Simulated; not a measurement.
The numbers come from plane-wave PAW DFT: r2SCAN, with U_eff = 6.02 eV on Cr d (all-electron-ortho-atomic projectors), collinear spin, 500 eV, 6×6×6 Γ-centred k points, gaussian occupations (width 0.0138 eV). Nothing was relaxed.

Computed maps in the lattice plane spanned by b (left to right, 3.81 Å, 12 points from zero) and c (bottom to top, 3.81 Å, 12 points from zero), 90° apart, at height 0.000 along a. The fields are smooth PAW ones with compensation charges, not the true ones near nuclei.

Valence density. Digits on a logarithmic scale: 0 up to 0.03 e/Å³, each further digit a factor of 1.6, 9 from 1.3 e/Å³ up:
```
999689998699
997568986579
765445554456
986422222468
998520002589
999520002599
998520002589
986422222468
765445554456
997568986579
999689998699
999799999799
```

Spin density. Ten even steps from '0' (-0.13 e/Å³) to '9' (4.97 e/Å³):
```
530000000003
000000000000
000000000000
000000000000
000000000000
000000000000
000000000000
000000000000
000000000000
000000000000
530000000003
950000000005
```

Q: The cell is CrF3. Which atoms lie within 0.2 Å of this plane, and where (fractions of b and c)?

A: Cr at (0.00, 0.00), F at (0.50, 0.00), F at (0.00, 0.50). The whole cell:
```
Cr F
1.0
     3.81333    0.00000    0.00000
     0.00000    3.81333    0.00000
     0.00000    0.00000    3.81333
Cr F
1 3
Direct
  0.00000 0.00000 0.00000
  0.50000 0.00000 0.00000
  0.00000 0.50000 0.00000
  0.00000 0.00000 0.50000
```

Magnetic state (reached from a saved solution, and it need not be the lowest): Cr1 up.

Origin: a known structure type with other elements, at an estimated volume, so it need not be a known compound.

Timing: the run behind this (4 atoms in its input) took 50 s (wall time) on one thread of Arm Neoverse V1, with a peak memory of 0.61 GiB. Command: `dft run input.yaml --threads 1 --pin off --max-ram 2560MiB --backend cpu --events-out ev --progress --plain --runs-dir out`. The host was shared, and the program was a development build.
